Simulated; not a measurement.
# PaBr₃O, relaxation

Run with:

```bash
dft run input.yaml --threads 2 --pin off --max-ram 3584MiB --backend cpu --events-out ev --progress --plain --runs-dir out
```

The input file (plane waves):

```yaml
crystal:
  lattice:
    - [3.02e-06, 3.79689742, -0.00056143]
    - [8.29006988, -1.89844317, 0.00223362]
    - [3.67201117, 0.0012428, -8.38064142]
  atoms:
    - { symbol: O, position: [0.728605, 0.45536, 0.574154] }
    - { symbol: O, position: [0.268365, 0.526546, 0.424703] }
    - { symbol: Pa, position: [0.199872, 0.392916, 0.681029] }
    - { symbol: Pa, position: [0.819948, 0.613371, 0.311564] }
    - { symbol: Br, position: [0.341358, 0.656921, 0.749569] }
    - { symbol: Br, position: [0.662624, 0.339704, 0.249757] }
    - { symbol: Br, position: [0.618094, 0.2295, 0.93761] }
    - { symbol: Br, position: [0.356285, 0.760039, 0.0673] }
    - { symbol: Br, position: [0.035805, 0.097839, 0.652383] }
    - { symbol: Br, position: [0.948637, 0.90001, 0.348501] }
kpoints:
  mp_grid: { grid: [5, 3, 2], shift: [0.0, 0.5, 0.0] }
magnetization:
  spin_polarized: false
scf:
  occupations: { method: fermi_dirac }
  lower_state_search: "off"
hamiltonian:
  pseudopotentials: { kind: paw }
  xc: pbesol
basis:
  ecutwfc: 420
  fft_grid_basis: typed
relax:
  max_steps: 80
  cell: { p_target: 0.0 }
  f_tol: 0.03
output:
  forces: true
  stress: true
  eigenvalues: true
  bader: false
  populations: true
  elf: true
  write_potential: true
  volumetric_format: npy
  dos:
    e_range: [-12, 8]
    de: 0.05
    projected: { site_lists: { Br: [Br], O: [O], Pa: [Pa] } }
  write_density: true
checkpoint:
  read: saved_state
```

Origin of the cell: a known structure type with other elements, at an estimated volume, so it need not be a known compound.

The smearing width isn't typed, so it takes its default of 0.1 eV.

The saved state is a converged single point of the same cell.

Steps («new basis» is an SCF on plane waves selected anew at the same cell):

| step | ΔF (meV/atom) | max force component (eV/Å) | P (GPa) | volume (Å³) | SCF iterations | step was |
| --- | --- | --- | --- | --- | --- | --- |
| 1 | 0.0 | 2.200 | 9.39 | 263.82 | 8 | accepted |
| 2 | -79.6 | 1.311 | -2.38 | 291.15 | 11 | accepted |
| 3 | -105.8 | 0.435 | -0.26 | 299.67 | 9 | accepted |
| 4 | -107.5 | 0.057 | 0.13 | 293.84 | 9 | accepted |
| 5 | -108.8 | 0.029 | 0.00 | 296.31 | 9 | accepted |
| 6 | -109.1 | 0.010 | -0.01 | 297.10 | 10 | accepted |
| 7 | -106.8 | 0.179 | -0.43 | 297.17 | 14 | rejected |
| 8 | -109.1 | 0.017 | 0.00 | 296.99 | 13 | accepted |
| 9 | -109.2 | 0.008 | 0.02 | 296.71 | 9 | accepted |
| 10 | -109.2 | 0.018 | 0.00 | 296.27 | 12 | accepted |
| 11 | -114.0 | 0.018 | 0.20 | 296.27 | 7 | new basis |
| 12 | -114.1 | 0.019 | 0.00 | 302.71 | 8 | accepted |
| 13 | -114.1 | 0.007 | -0.01 | 304.12 | 9 | accepted |
| 14 | -114.0 | 0.005 | 0.00 | 304.54 | 11 | accepted |
| 15 | -114.7 | 0.005 | 0.00 | 304.54 | 7 | new basis |

Step 1, with forces in eV/Å:

```xyz
10
Lattice="0.000 3.797 -0.001 8.290 -1.898 0.002 3.672 0.001 -8.381" Properties=species:S:1:pos:R:3:forces:R:3 pbc="T T T" step=1
O     5.883    1.903   -4.811    0.314    0.285   -0.830
O     5.925    0.020   -3.558    0.376    0.008    1.923
Pa    5.758    0.014   -5.707   -1.474   -0.098   -1.712
Pa    6.229    1.949   -2.610   -0.686   -0.690    0.069
Br    8.198    0.050   -6.281    2.200    0.000   -0.324
Br    3.733    1.871   -2.093   -1.307   -0.002    0.169
Br    5.345    1.912   -7.858   -0.028   -0.016    0.034
Br    6.548   -0.090   -0.563    0.275    0.515    0.758
Br    3.207   -0.049   -5.467   -1.457    0.024    0.134
Br    8.741    1.894   -2.919    1.787   -0.027   -0.220
```

Step 2, with forces in eV/Å:

```xyz
10
Lattice="-0.003 3.986 0.007 8.570 -1.998 -0.065 3.860 -0.017 -8.553" Properties=species:S:1:pos:R:3:forces:R:3 pbc="T T T" step=2
O     6.147    1.989   -5.019   -0.019   -0.006   -0.031
O     6.194   -0.013   -3.599    0.070    0.123    0.314
Pa    5.925    0.003   -5.872    0.448   -0.050   -0.220
Pa    6.423    2.001   -2.723    0.249   -0.183   -0.032
Br    8.653    0.030   -6.441   -1.311   -0.031    0.353
Br    3.770    1.958   -2.157    0.854    0.023   -0.258
Br    5.575    1.992   -8.002   -0.012    0.003    0.358
Br    6.820   -0.051   -0.583   -0.039    0.054   -0.541
Br    3.222   -0.054   -5.583    0.836    0.050   -0.109
Br    9.158    1.972   -3.048   -1.074    0.017    0.166
```

Step 3, with forces in eV/Å:

```xyz
10
Lattice="-0.006 3.980 0.013 8.478 -2.003 -0.072 3.822 -0.035 -8.914" Properties=species:S:1:pos:R:3:forces:R:3 pbc="T T T" step=3
O     6.088    1.966   -5.190   -0.022    0.014   -0.125
O     6.152   -0.030   -3.778    0.039    0.066    0.213
Pa    5.891   -0.017   -6.064    0.117   -0.027    0.341
Pa    6.350    1.970   -2.897    0.006   -0.100   -0.435
Br    8.499   -0.009   -6.589   -0.159   -0.006    0.020
Br    3.752    1.950   -2.382    0.063    0.004    0.004
Br    5.527    1.977   -8.143   -0.016    0.002   -0.123
Br    6.717   -0.047   -0.817    0.012    0.030    0.093
Br    3.255   -0.035   -5.742    0.111    0.010   -0.056
Br    8.989    1.957   -3.232   -0.151    0.006    0.069
```

Step 4, with forces in eV/Å:

```xyz
10
Lattice="-0.003 3.977 0.008 8.514 -1.996 -0.202 3.972 -0.022 -8.772" Properties=species:S:1:pos:R:3:forces:R:3 pbc="T T T" step=4
O     6.163    1.973   -5.190   -0.007    0.002   -0.035
O     6.269   -0.018   -3.768    0.012    0.010    0.041
Pa    5.980   -0.014   -6.048    0.019   -0.004   -0.020
Pa    6.454    1.970   -2.909    0.003   -0.017    0.011
Br    8.575   -0.010   -6.582   -0.052   -0.001    0.015
Br    3.861    1.965   -2.378    0.023    0.000   -0.009
Br    5.620    1.978   -8.151    0.057    0.003    0.018
Br    6.811   -0.024   -0.805   -0.054    0.001   -0.025
Br    3.346   -0.021   -5.743    0.041    0.004   -0.029
Br    9.087    1.970   -3.218   -0.042    0.001    0.032
```

Step 5, with forces in eV/Å:

```xyz
10
Lattice="-0.001 3.980 0.007 8.638 -1.993 -0.236 4.064 -0.016 -8.729" Properties=species:S:1:pos:R:3:forces:R:3 pbc="T T T" step=5
O     6.235    1.980   -5.185   -0.006   -0.001   -0.005
O     6.416   -0.013   -3.766    0.007    0.001    0.006
Pa    6.134   -0.009   -6.052   -0.028    0.001   -0.019
Pa    6.516    1.976   -2.899    0.029   -0.002    0.018
Br    8.748   -0.007   -6.458   -0.012    0.000    0.017
Br    3.902    1.974   -2.493    0.008    0.000   -0.016
Br    5.888    1.984   -8.175   -0.012    0.000    0.018
Br    6.761   -0.018   -0.776    0.013    0.000   -0.019
Br    3.490   -0.012   -5.861    0.021    0.001   -0.012
Br    9.160    1.977   -3.091   -0.021    0.000    0.013
```

Step 8, with forces in eV/Å:

```xyz
10
Lattice="-0.001 3.976 0.004 8.639 -1.990 -0.265 4.094 -0.010 -8.770" Properties=species:S:1:pos:R:3:forces:R:3 pbc="T T T" step=8
O     6.170    1.981   -5.211   -0.015   -0.001    0.004
O     6.511   -0.009   -3.812    0.017    0.002   -0.001
Pa    6.125   -0.006   -6.085    0.009   -0.001   -0.016
Pa    6.556    1.978   -2.938   -0.002   -0.002    0.014
Br    8.744   -0.005   -6.473   -0.008    0.000    0.007
Br    3.938    1.977   -2.551    0.003    0.000   -0.005
Br    5.920    1.984   -8.210    0.005   -0.001   -0.007
Br    6.762   -0.013   -0.812   -0.006    0.001    0.005
Br    3.479   -0.008   -5.952    0.008    0.001    0.013
Br    9.203    1.979   -3.071   -0.010    0.000   -0.013
```

Step 10, with forces in eV/Å:

```xyz
10
Lattice="0.000 3.972 0.002 8.637 -1.987 -0.300 4.130 -0.004 -8.779" Properties=species:S:1:pos:R:3:forces:R:3 pbc="T T T" step=10
O     6.142    1.982   -5.228   -0.003   -0.001   -0.002
O     6.574   -0.005   -3.843    0.002   -0.004   -0.001
Pa    6.139   -0.004   -6.108    0.017    0.001    0.012
Pa    6.577    1.980   -2.963   -0.018    0.006   -0.010
Br    8.761   -0.004   -6.474    0.007    0.000   -0.003
Br    3.955    1.980   -2.597   -0.004    0.000    0.003
Br    5.976    1.983   -8.238   -0.009    0.000    0.002
Br    6.741   -0.006   -0.832    0.007   -0.001   -0.001
Br    3.494   -0.004   -5.980   -0.004    0.000   -0.006
Br    9.222    1.981   -3.089    0.005    0.000    0.005
```

Step 11, with forces in eV/Å:

```xyz
10
Lattice="0.000 3.972 0.002 8.637 -1.987 -0.300 4.130 -0.004 -8.779" Properties=species:S:1:pos:R:3:forces:R:3 pbc="T T T" step=11
O     6.142    1.982   -5.228   -0.004   -0.001   -0.001
O     6.574   -0.005   -3.843    0.003   -0.004   -0.002
Pa    6.139   -0.004   -6.108    0.017    0.001    0.011
Pa    6.577    1.980   -2.963   -0.018    0.007   -0.009
Br    8.761   -0.004   -6.474    0.005    0.000   -0.002
Br    3.955    1.980   -2.597   -0.002    0.000    0.003
Br    5.976    1.983   -8.238   -0.009    0.000    0.003
Br    6.741   -0.006   -0.832    0.007   -0.001   -0.002
Br    3.494   -0.004   -5.980   -0.002    0.000   -0.006
Br    9.222    1.981   -3.089    0.003    0.000    0.005
```

Step 12, with forces in eV/Å:

```xyz
10
Lattice="0.000 3.982 0.001 8.737 -1.992 -0.389 4.264 -0.003 -8.890" Properties=species:S:1:pos:R:3:forces:R:3 pbc="T T T" step=12
O     6.298    1.987   -5.335   -0.001    0.000    0.011
O     6.651   -0.005   -3.935    0.001    0.001   -0.010
Pa    6.290   -0.004   -6.210    0.006    0.000   -0.004
Pa    6.660    1.986   -3.060   -0.005    0.000    0.004
Br    8.916   -0.004   -6.560   -0.019    0.000    0.005
Br    4.033    1.985   -2.709    0.019    0.000   -0.005
Br    6.132    1.988   -8.341    0.001    0.000   -0.006
Br    6.818   -0.006   -0.928    0.000    0.000    0.006
Br    3.642   -0.004   -6.108    0.019    0.000   -0.002
Br    9.308    1.986   -3.161   -0.019    0.000    0.002
```

Step 15, with forces in eV/Å:

```xyz
10
Lattice="0.000 3.982 0.001 8.768 -1.992 -0.426 4.316 -0.002 -8.932" Properties=species:S:1:pos:R:3:forces:R:3 pbc="T T T" step=15
O     6.348    1.987   -5.376    0.002    0.000    0.000
O     6.683   -0.004   -3.973   -0.002   -0.001    0.000
Pa    6.350   -0.004   -6.251   -0.002    0.000   -0.001
Pa    6.681    1.987   -3.097    0.001    0.000    0.001
Br    8.977   -0.003   -6.579    0.005    0.000    0.003
Br    4.054    1.987   -2.769   -0.005    0.000   -0.003
Br    6.210    1.988   -8.386    0.000    0.000    0.003
Br    6.822   -0.004   -0.962    0.000    0.000   -0.003
Br    3.702   -0.004   -6.174   -0.004    0.000    0.000
Br    9.329    1.987   -3.175    0.004    0.000    0.000
```

```
Free energy lowered by                                                                 : 114.7 meV/atom
Volume change                                                                          : 15.43 %
Final pressure                                                                         : 0.00 GPa
Relaxation steps listed                                                                : 15
Formation energy (elements under the same functional, gases as molecules, uncorrected) : -2.055 eV/atom
```

Caveats: no spin-orbit coupling, though heavy elements are present.

The run took 3.8 min on 2 threads of Arm Neoverse V2 (shared host), peak memory 0.71 GiB, from a saved density.
